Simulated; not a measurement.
6 insulators and semiconductors (one withheld from the table), relaxed with r2SCAN and computed in a plane-wave code, in order of their electronic dielectric constant. (Simulation; spin polarisation is off.)

| solid | mean ε∞, r2SCAN | gap, r2SCAN (eV) | gap, HSE06 (eV) | gap, PBE0 (eV) | PBE0 − HSE06 (eV) |
| --- | --- | --- | --- | --- | --- |
| KBr (rocksalt) | 2.4 | 5.07 | 5.60 | 6.31 | +0.71 |
| Li2S (antifluorite) | 3.6 | 3.87 | 4.34 | 5.03 | +0.69 |
| BeSe (zincblende) | 5.6 | 3.12 | 3.49 | 4.17 | +0.68 |
| SrTiO3 (cubic perovskite) | 5.6 | 2.26 | 3.32 | 4.07 | +0.75 |
| PbTe (rocksalt) | 22.7 | 1.09 | 1.20 | 1.74 | +0.54 |

Question: ZnS (4H polytype) has a = 3.808 Å, c = 12.466 Å and an r2SCAN gap of 2.74 eV. Estimate its row.

Answer:

| solid | mean ε∞, r2SCAN | gap, r2SCAN (eV) | gap, HSE06 (eV) | gap, PBE0 (eV) | PBE0 − HSE06 (eV) |
| --- | --- | --- | --- | --- | --- |
| ZnS (4H polytype) | 5.4 | 2.74 | 3.41 | 4.08 | +0.67 |

HSE06 opens the r2SCAN gap by 0.11 to 1.06 eV; the correlation with 1/ε∞ is 0.25, and six solids can't settle a trend.

Spin-orbit coupling is left out; in compounds of Pb, Bi, Tl or Hg it can lower a gap by up to about 1 eV, split its edges or invert the bands.

The meshes of the hybrids are coarse, so their gaps aren't converged to the digits shown.

For a response run the program warns that the ground state's bands aren't all converged, so ε∞ carries an extra error.

Time and hardware: 46 timed runs behind this (inputs of 2 to 8 atoms) took 0.42 s to 2 min of wall time each (median 9 s), on 2 to 4 threads of various AMD EPYC, Arm Neoverse and Intel Xeon processors (where recorded), plus one NVIDIA H100 GPU for 3 of the runs. Some hosts were shared, and the program was a development build.
